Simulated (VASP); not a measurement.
# Al7GaN8 (P3m1) in VASP: a series of runs

Runs on Al7GaN8. Level: PBEsol. Tasks: relaxation of cell and atoms.

Program: VASP 6.6.1. These are calculated values, not measurements. Logs are shortened: lines on timing, memory, paths and dates and some standing lists are left out, and cuts for length are marked.

## (1) Starting point

The structure is trigonal, space group P3m1 (No. 156). The conventional cell has a = 6.247 Å, b = 6.247 Å, c = 4.998 Å, α = 90.00°, β = 90.00°, γ = 120.00°. Ga (site symmetry 3m) is surrounded by 4 N at 1.90 Å. Around Al (site symmetry m) lie 4 N at 1.90 Å. Al (site symmetry m) has 4 N at 1.90 Å as nearest neighbours. Al (site symmetry 3m) has 4 N at 1.90 Å as nearest neighbours. Around N (site symmetry 3m) lie 1 Ga at 1.90 Å and 3 Al at 1.90 Å. N (site symmetry m) has 4 Al at 1.90 Å as nearest neighbours. N (site symmetry m) has 3 Al at 1.90 Å and 1 Ga at 1.90 Å as nearest neighbours. N (site symmetry 3m) has 4 Al at 1.90 Å as nearest neighbours.

The cell was built by a generator and needn't be a form met in nature.

## (2) Relaxation of cell and atoms, PBEsol

INCAR

```
PREC = Accurate
ENCUT = 600
EDIFF = 1E-6
ISMEAR = 0
SIGMA = 0.03
LREAL = False
LASPH = True
NELM = 80
ALGO = Normal
ISIF = 3
LWAVE = False
LCHARG = False
GGA = PS
IBRION = 2
NSW = 90
EDIFFG = -0.01
KPAR = 8
```

KPOINTS

```
Automatic mesh
0
Gamma
  6 6 5
```

POSCAR

```
Al7GaN8
1.0
    0.0000000000      0.0000000000     -4.9976256400
    3.1233906100      5.4098712300      0.0000000000
    3.1233906100     -5.4098712300      0.0000000000
Ga Al N
1 7 8
Direct
    0.0000000000      0.1666666700      0.3333333300
    0.0000000000      0.1666666700      0.8333333300
    0.0000000000      0.6666666700      0.3333333300
    0.0000000000      0.6666666700      0.8333333300
    0.5000000000      0.3333333300      0.6666666700
    0.5000000000      0.3333333300      0.1666666700
    0.5000000000      0.8333333300      0.6666666700
    0.5000000000      0.8333333300      0.1666666700
    0.6200000000      0.1666666700      0.3333333300
    0.6200000000      0.1666666700      0.8333333300
    0.6200000000      0.6666666700      0.3333333300
    0.6200000000      0.6666666700      0.8333333300
    0.1200000000      0.3333333300      0.6666666700
    0.1200000000      0.3333333300      0.1666666700
    0.1200000000      0.8333333300      0.6666666700
    0.1200000000      0.8333333300      0.1666666700
```

Potentials or basis: VASP PAW PBE potentials, release 64 (Ga_d, Al, N).

Launch:

```bash
$ cat potpaw_PBE.64/Ga_d/POTCAR potpaw_PBE.64/Al/POTCAR potpaw_PBE.64/N/POTCAR > POTCAR
$ mpirun -np 8 vasp_std > vasp.out
```

OUTCAR:

```text
PREC = Accurate
   ENCUT = 600
   EDIFF = 1E-6
   ISMEAR = 0
   LREAL = False
   LASPH = True
   NELM = 80
   ISIF = 3
   GGA = PS
   IBRION = 2
   NSW = 90
   EDIFFG = -0.01

 ion  position               nearest neighbor table
   1  0.000  0.167  0.333-   9 1.90  14 1.90  13 1.90  16 1.90   6 3.08   6 3.08   8 3.08   5 3.08
                             5 3.08   8 3.08   4 3.12   4 3.12   2 3.12   3 3.12   2 3.12   3 3.12
   2  0.000  0.167  0.833-  10 1.90  13 1.90  14 1.90  15 1.90   5 3.08   5 3.08   7 3.08   6 3.08
                             6 3.08   7 3.08   3 3.12   3 3.12   4 3.12   1 3.12   1 3.12   4 3.12
   3  0.000  0.667  0.333-  11 1.90  16 1.90  15 1.90  14 1.90   8 3.08   8 3.08   6 3.08   6 3.08
                             7 3.08   7 3.08   2 3.12   2 3.12   4 3.12   1 3.12   4 3.12   1 3.12
   4  0.000  0.667  0.833-  12 1.90  15 1.90  13 1.90  16 1.90   7 3.08   7 3.08   8 3.08   5 3.08
                             5 3.08   8 3.08   1 3.12   1 3.12   3 3.12   2 3.12   3 3.12   2 3.12
   5  0.500  0.333  0.667-  13 1.90  10 1.90  12 1.90   9 1.90   2 3.08   2 3.08   4 3.08   1 3.08
                             1 3.08   4 3.08   8 3.12   8 3.12   7 3.12   6 3.12   6 3.12   7 3.12
   6  0.500  0.333  0.167-  14 1.90   9 1.90  11 1.90  10 1.90   1 3.08   1 3.08   3 3.08   2 3.08
                             2 3.08   3 3.08   7 3.12   7 3.12   5 3.12   8 3.12   5 3.12   8 3.12
   7  0.500  0.833  0.667-  15 1.90  12 1.90  10 1.90  11 1.90   4 3.08   4 3.08   2 3.08   2 3.08
                             3 3.08   3 3.08   6 3.12   6 3.12   5 3.12   8 3.12   8 3.12   5 3.12
   8  0.500  0.833  0.167-  16 1.90  11 1.90  12 1.90   9 1.90   3 3.08   3 3.08   4 3.08   1 3.08
                             1 3.08   4 3.08   5 3.12   5 3.12   6 3.12   7 3.12   7 3.12   6 3.12
   9  0.620  0.167  0.333-   1 1.90   6 1.90   5 1.90   8 1.90
  10  0.620  0.167  0.833-   2 1.90   5 1.90   6 1.90   7 1.90
  11  0.620  0.667  0.333-   3 1.90   8 1.90   7 1.90   6 1.90
  12  0.620  0.667  0.833-   4 1.90   7 1.90   5 1.90   8 1.90
  13  0.120  0.333  0.667-   5 1.90   2 1.90   4 1.90   1 1.90
  14  0.120  0.333  0.167-   6 1.90   1 1.90   3 1.90   2 1.90
  15  0.120  0.833  0.667-   7 1.90   4 1.90   2 1.90   3 1.90
  16  0.120  0.833  0.167-   8 1.90   3 1.90   4 1.90   1 1.90

  LATTYP: Found a hexagonal cell.
 ALAT       =     6.2467812214
 C/A-ratio  =     0.8000321226

  Lattice vectors:

 A1 = (   3.1233906100,   5.4098712300,   0.0000000000)
 A2 = (   3.1233906100,  -5.4098712300,   0.0000000000)
 A3 = (   0.0000000000,   0.0000000000,  -4.9976256400)

Analysis of symmetry for initial positions (statically):
=====================================================================
 Subroutine PRICEL returns:
 Original cell was already a primitive cell.

 Routine SETGRP: Setting up the symmetry group for a
 hexagonal supercell.

 Subroutine GETGRP returns: Found  6 space group operations
 (whereof  2 operations were pure point group operations)
 out of a pool of 24 trial point group operations.

The static configuration has the point symmetry C_1h.
 The point group associated with its full space group is C_3v.

Analysis of symmetry for dynamics (positions and initial velocities):
=====================================================================
 Subroutine PRICEL returns:
 Original cell was already a primitive cell.

 Routine SETGRP: Setting up the symmetry group for a
 hexagonal supercell.

 Subroutine GETGRP returns: Found  6 space group operations
 (whereof  2 operations were pure point group operations)
 out of a pool of 24 trial point group operations.

The dynamic configuration has the point symmetry C_1h.
 The point group associated with its full space group is C_3v.

 Subroutine INISYM returns: Found  6 space group operations
 (whereof  2 operations are pure point group operations),
 and found     1 'primitive' translations

----------------------------------------------------------------------------------------

                                     Primitive cell

  volume of cell :     168.8912

  direct lattice vectors                    reciprocal lattice vectors
     0.000000000  0.000000000 -4.997625640     0.000000000  0.000000000 -0.200095020
     3.123390610  5.409871230  0.000000000     0.160082443  0.092423642  0.000000000
     3.123390610 -5.409871230  0.000000000     0.160082443 -0.092423642  0.000000000

  length of vectors
     4.997625640  6.246781221  6.246781221     0.200095020  0.184847283  0.184847283

  position of ions in fractional coordinates (direct lattice)
[... 81 lines left out ...]

 Found     92 irreducible k-points:

 Following reciprocal coordinates:
            Coordinates               Weight
  0.000000  0.000000  0.000000      1.000000
  0.166667  0.000000  0.000000      2.000000
  0.333333  0.000000  0.000000      2.000000
  0.500000  0.000000  0.000000      1.000000
  0.000000  0.166667  0.000000      2.000000
  0.166667  0.166667  0.000000      2.000000
[... 16 lines left out ...]
  0.333333  0.000000  0.200000      2.000000
  0.500000  0.000000  0.200000      2.000000
 [... further k-points ...]
   k-points           NKPTS =     92   k-points in BZ     NKDIM =     92   number of bands    NBANDS=     46
   number of dos      NEDOS =    301   number of ions     NIONS =     16
   total plane-waves  NPLWV = 100000
   dimension x,y,z NGX =    40 NGY =   50 NGZ =   50
   dimension x,y,z NGXF=    80 NGYF=  100 NGZF=  100
   ions per type =               1   7   8
   NGX,Y,Z   is equivalent  to a cutoff of  13.31, 13.31, 13.31 a.u.
   NGXF,Y,Z  is equivalent  to a cutoff of  26.61, 26.61, 26.61 a.u.
 SYSTEM =  unknown system
   PREC   = accura    normal or accurate (medium, high low for compatibility)
   ISTART =      0    job   : 0-new  1-cont  2-samecut
   ICHARG =      2    charge: 1-file 2-atom 10-const
   ISPIN  =      1    spin polarized calculation?
   LNONCOLLINEAR =      F non collinear calculations
   LSORBIT =      F    spin-orbit coupling
   LASPH  =      T    aspherical Exc in radial PAW
   ENCUT  =  600.0 eV  44.10 Ry    6.64 a.u.   9.98 12.48 12.48*2*pi/ulx,y,z
   NELM   =     80;   NELMIN=  2; NELMDL= -5     # of ELM steps
   EDIFF  = 0.1E-05   stopping-criterion for ELM
   LREAL  =      F    real-space projection
   EDIFFG = -.1E-01   stopping-criterion for IOM
   NSW    =     90    number of steps for IOM
   IBRION =      2    ionic relax: 0-MD 1-quasi-New 2-CG
   NFREE  =      1    steps in history (QN), initial steepest desc. (CG)
   ISIF   =      3    stress and relaxation
   ISYM   =      2    0-nonsym 1-usesym 2-fastsym
   POTIM  = 0.5000    time-step for ionic-motion
   TEBEG  =    0.0;   TEEND  =   0.0 temperature during run
   PSTRESS=    0.0 pullay stress
   NELECT =      74.0000    total number of electrons
   NUPDOWN=      -1.0000    fix difference up-down
   EMIN   =  10.00;   EMAX   =-10.00  energy-range for DOS
   EFERMI =   0.00;   METHOD = LEGACY
   ISMEAR =     0;   SIGMA  =   0.03  broadening in eV -4-tet -1-fermi 0-gaus
   EFERMI_NEDOS =   21; number of points for ismear=-14 and -15
   IALGO  =     38    algorithm
   IMIX   =      4    mixing-type and parameters
     AMIX     =   0.40;   BMIX     =  1.00
     AMIX_MAG =   1.60;   BMIX_MAG =  1.00
  volume/ion in A,a.u.               =      10.56        71.23
  Fermi-wavevector in a.u.,A,eV,Ry     =   1.243416  2.349715 21.035738  1.546083
  Thomas-Fermi vector in A             =   2.377728
   LORBIT       =      0    0 simple, 1 ext, 2 COOP (PROOUT), +10 PAW based schemes
   GGA     = PS    functional components
   LHFCALC =     F    Hartree Fock is set to
   AEXX    =    0.0000 exact exchange contribution
   IVDW    =     0    specifies the selected vdW correction
   LEPSILON=     F    determine dielectric tensor
   LRPA    =     F    only Hartree local field effects (RPA)
 conjugate gradient relaxation of ions
 non-spin polarized calculation
 Gauss-broadening in eV      SIGMA  =   0.03
  energy-cutoff  :      600.00
  volume of cell :      168.89
 maximum number of plane-waves:      5708
   NGX = 19   NGY = 25   NGZ = 25

--------------------------------------- Ionic step        1  -------------------------------------------

 number of electron      73.9999988 magnetization

 Free energy of the ion-electron system (eV)
  ---------------------------------------------------
  ext. energy  EPLUGINS =         0.00000000
  ---------------------------------------------------
  free energy    TOTEN  =      -122.61664245 eV

  energy without entropy =     -122.61664245  energy(sigma->0) =     -122.61664245

------------------------ aborting loop because EDIFF is reached ----------------------------------------

  FORCE on cell =-STRESS in cart. coord.  units (eV):
  Direction    XX          YY          ZZ          XY          YZ          ZX
  --------------------------------------------------------------------------------------
  -------------------------------------------------------------------------------------
  Total       -0.3875572     -0.3875572      1.9062030      0.0000000      0.0000000      0.0000000
  in kB       -3.6765410     -3.6765410     18.0830955      0.0000000      0.0000000      0.0000000
  external PRESSURE =       3.5766712 kB  Pullay stress =       0.0000000 kB
[... 131 lines left out ...]
  FREE ENERGIE OF THE ION-ELECTRON SYSTEM (eV)
  ---------------------------------------------------
  free  energy   TOTEN  =      -122.6965232555 eV

  energy  without entropy=     -122.6965232555  energy(sigma->0) =     -122.69652326

[... ionic steps 4 to 7 ...]

--------------------------------------- Ionic step        8  -------------------------------------------

 number of electron      73.9999991 magnetization

------------------------ aborting loop because EDIFF is reached ----------------------------------------
[... 95 lines left out ...]
--------------------------------------- Ionic step       10  -------------------------------------------

 number of electron      73.9999991 magnetization

 Free energy of the ion-electron system (eV)
  ---------------------------------------------------
  ext. energy  EPLUGINS =         0.00000000
  ---------------------------------------------------
  free energy    TOTEN  =      -122.70301195 eV

  energy without entropy =     -122.70301195  energy(sigma->0) =     -122.70301195

 E-fermi :   6.0700     XC(G=0): -11.2158

 val. band max:        5.9136307691   @ k =   0.0000   0.0000   0.0000
 cond. band min:       9.7071969025   @ k =   0.0000   0.0000   0.0000
 fundamental gap:      3.7935661334
 Fermi energy:         6.0700013143

 k-point     1 :       0.0000    0.0000    0.0000
  band No.  band energies     occupation
      1      -9.3336      2.00000
      2      -7.8449      2.00000
      3      -7.8412      2.00000
      4      -7.8412      2.00000
      5      -7.3354      2.00000
      6      -6.9113      2.00000
[... 1165 lines left out ...]
     45      12.4463      0.00000
     46      14.2028      0.00000

 [... further k-points ...]
[... 5 lines left out ...]
  --------------------------------------------------------------------------------------
  -------------------------------------------------------------------------------------
  Total        0.0247061      0.0247061      0.0352410      0.0000000     -0.0000000      0.0000000
  in kB        0.2341388      0.2341388      0.3339773      0.0000000     -0.0000000      0.0000000
  external PRESSURE =       0.2674183 kB  Pullay stress =       0.0000000 kB
[... 31 lines left out ...]
  FREE ENERGIE OF THE ION-ELECTRON SYSTEM (eV)
  ---------------------------------------------------
  free  energy   TOTEN  =      -122.7030119470 eV

  energy  without entropy=     -122.7030119470  energy(sigma->0) =     -122.70301195

 reached required accuracy - stopping structural energy minimisation
```

Run time: 13 min. Hardware: 8 MPI ranks of Intel Xeon Platinum 8488C (Sapphire Rapids), shared host; peak memory 0.85 GiB.

What came out:

```
Free energy                            : -122.7030 eV
Relaxed volume                         : 10.57 Å³/atom
Relaxed cell                           : a = 5.013 Å, b = 6.240 Å, c = 6.240 Å, α = 120.00°, β = 90.00°, γ = 90.00°
Space group after relaxing (to 0.05 Å) : P3m1 (No. 156)
Energy gained by relaxing              : 5.4 meV/atom
Ionic steps                            : 10
Pressure after relaxing                : 0.0 GPa
Largest force after relaxing           : 0.009 eV/Å
Band gap on the k mesh                 : 3.79 eV, direct
```

Forces in eV/Å, atoms in the order of the input:
```
Ga   0.000  0.000  0.003
Al   0.002  0.001  0.000
Al  -0.002  0.001  0.000
Al   0.000 -0.002  0.000
Al   0.001 -0.001  0.002
Al   0.000  0.002  0.002
Al   0.000  0.000 -0.009
Al  -0.001 -0.001  0.002
N    0.000  0.000  0.000
N    0.003  0.002  0.000
N   -0.003  0.002  0.000
N    0.000 -0.003  0.000
N   -0.002  0.001  0.001
N    0.000 -0.002  0.001
N    0.000  0.000 -0.001
N    0.002  0.001  0.001
```

The path:
```csv
step,energy change (eV),largest force (eV/Å),pressure (GPa),volume (Å³)
1,0.0000,1.1073,0.36,168.89
2,-0.0743,0.2865,-0.42,169.47
3,-0.0799,0.2159,-0.29,169.34
4,-0.0854,0.0745,0.17,168.94
5,-0.0858,0.0478,0.05,169.03
6,-0.0862,0.0371,0.01,169.07
7,-0.0862,0.0368,0.02,169.07
8,-0.0863,0.0171,-0.03,169.10
9,-0.0863,0.0171,-0.04,169.11
10,-0.0864,0.0091,0.03,169.06
```

Final structure:
```xyz
16
Lattice="0.0000 0.0000 -5.0131 3.1201 5.4042 0.0000 3.1201 -5.4042 0.0000" Properties=species:S:1:pos:R:3 pbc="T T T"
Ga    1.5601   -0.9007   -5.0101
Al    3.1175   -3.6043   -0.0020
Al    3.1227    1.7999   -0.0020
Al    4.6802   -0.8977   -0.0020
Al    3.1276   -1.8057   -2.5101
Al    1.5601    0.9093   -2.5101
Al    4.6802    0.9007   -2.5105
Al    3.1127    3.5985   -2.5101
N     1.5601   -0.9007   -3.0541
N     3.1179   -3.6041   -3.1110
N     3.1223    1.8001   -3.1110
N     4.6802   -0.8982   -3.1110
N     3.1526   -1.8201   -0.6110
N     1.5601    0.9381   -0.6110
N     4.6802    0.9007   -0.6009
N     3.0877    3.5841   -0.6110
```

Caveat: the PAW data sets were made with another functional, which shifts forces and pressure a little; an odd mesh through Γ misses points on the zone boundary, where band edges often lie.

## (3) Relaxation of cell and atoms, PBEsol

Edit INCAR of step 2 so:

```diff
@@ -2,3 +2,3 @@
 ENCUT = 600
-EDIFF = 1E-6
+EDIFF = 1E-7
 ISMEAR = 0
@@ -15,3 +15,3 @@
 NSW = 90
-EDIFFG = -0.01
+EDIFFG = -0.005
 KPAR = 8
```

KPOINTS is that of step 2.

POSCAR

```
Al7GaN8                                 
1.0
    0.0000000000      0.0000000000     -5.0130605775
    3.1201409552      5.4042426628      0.0000000000
    3.1201409552     -5.4042426628      0.0000000000
  Ga              Al              N             
     1     7     8
Direct
     0.9994106407884384    0.1666666699999979    0.3333333300000021
     0.0003908663483668    0.1661108170092513    0.8330554035046286
     0.0003908663483668    0.6669445964953714    0.3338891829907488
     0.0003908663483668    0.6669445964953713    0.8330554035046287
     0.5007034244834326    0.3341325820123927    0.6682651740247790
     0.5007034244834326    0.3341325820123927    0.1658674179876073
     0.5007962221680489    0.8333333300000021    0.6666666699999979
     0.5007034244834326    0.8317348259752210    0.1658674179876074
     0.6092358604998412    0.1666666699999979    0.3333333300000021
     0.6205768872111788    0.1661956456228234    0.8330978178114149
     0.6205768872111788    0.6669021821885851    0.3338043543771766
     0.6205768872111788    0.6669021821885851    0.8330978178114149
     0.1218900235533549    0.3367965099855215    0.6735930299710360
     0.1218900235533549    0.3367965099855207    0.1632034900144793
     0.1198736717546511    0.8333333300000021    0.6666666699999979
     0.1218900235533549    0.8264069700289640    0.1632034900144785
```

Potentials or basis: VASP PAW PBE potentials, release 64 (Ga_d, Al, N).

Launch:

```bash
$ cat potpaw_PBE.64/Ga_d/POTCAR potpaw_PBE.64/Al/POTCAR potpaw_PBE.64/N/POTCAR > POTCAR
$ mpirun -np 8 vasp_std > vasp.out
```

It took 3 min on 8 MPI ranks of Intel Xeon Platinum 8488C (Sapphire Rapids), shared host; peak memory 0.83 GiB.

The run converged. Its results:

```
Free energy                            : -122.7032 eV
Relaxed volume                         : 10.57 Å³/atom
Relaxed cell                           : a = 5.013 Å, b = 6.241 Å, c = 6.241 Å, α = 120.00°, β = 90.00°, γ = 90.00°
Space group after relaxing (to 0.05 Å) : P3m1 (No. 156)
Energy gained by relaxing              : 0.0 meV/atom
Ionic steps                            : 2
Pressure after relaxing                : 0.0 GPa
Band gap on the k mesh                 : 3.79 eV, direct
```

Forces on the atoms (eV/Å):
```
Ga   0.000  0.000  0.002
Al   0.000  0.000 -0.001
Al   0.000  0.000 -0.001
Al   0.000  0.000 -0.001
Al  -0.001  0.001  0.001
Al   0.000 -0.001  0.001
Al   0.000  0.000 -0.002
Al   0.001  0.001  0.001
N    0.000  0.000  0.002
N    0.001  0.000 -0.001
N   -0.001  0.000 -0.001
N    0.000 -0.001 -0.001
N    0.000  0.000  0.001
N    0.000  0.000  0.001
N    0.000  0.000 -0.002
N    0.000  0.000  0.001
```

Final structure:
```
CELL_PARAMETERS angstrom
0.00000 0.00000 -5.01338
3.12034 5.40459 0.00000
3.12034 -5.40459 0.00000
ATOMIC_POSITIONS crystal
Ga 0.99939 0.16667 0.33333
Al 0.00039 0.16613 0.83306
Al 0.00039 0.66694 0.33387
Al 0.00039 0.66694 0.83306
Al 0.50068 0.33414 0.66828
Al 0.50068 0.33414 0.16586
Al 0.50088 0.83333 0.66667
Al 0.50068 0.83172 0.16586
N 0.60924 0.16667 0.33333
N 0.62058 0.16622 0.83311
N 0.62058 0.66689 0.33378
N 0.62058 0.66689 0.83311
N 0.12188 0.33679 0.67358
N 0.12188 0.33679 0.16321
N 0.11988 0.83333 0.66667
N 0.12188 0.82642 0.16321
```

Levels at points of the mesh, in eV from the valence-band top:
```csv
k point,band 35,band 36,band 37,band 38,band 39,band 40
"(0.00, 0.00, 0.00)",-0.13,-0.13,0.00,3.79,5.29,5.63
"(0.50, 0.00, 0.00)",-0.60,-0.41,-0.41,4.79,5.13,5.13
"(0.00, 0.50, 0.00)",-0.47,-0.42,-0.31,5.52,5.61,5.83
"(0.50, 0.50, 0.00)",-1.02,-0.90,-0.89,5.97,6.25,6.34
```

Caveat: the PAW data sets were made with another functional, which shifts forces and pressure a little; an odd mesh through Γ misses points on the zone boundary, where band edges often lie.
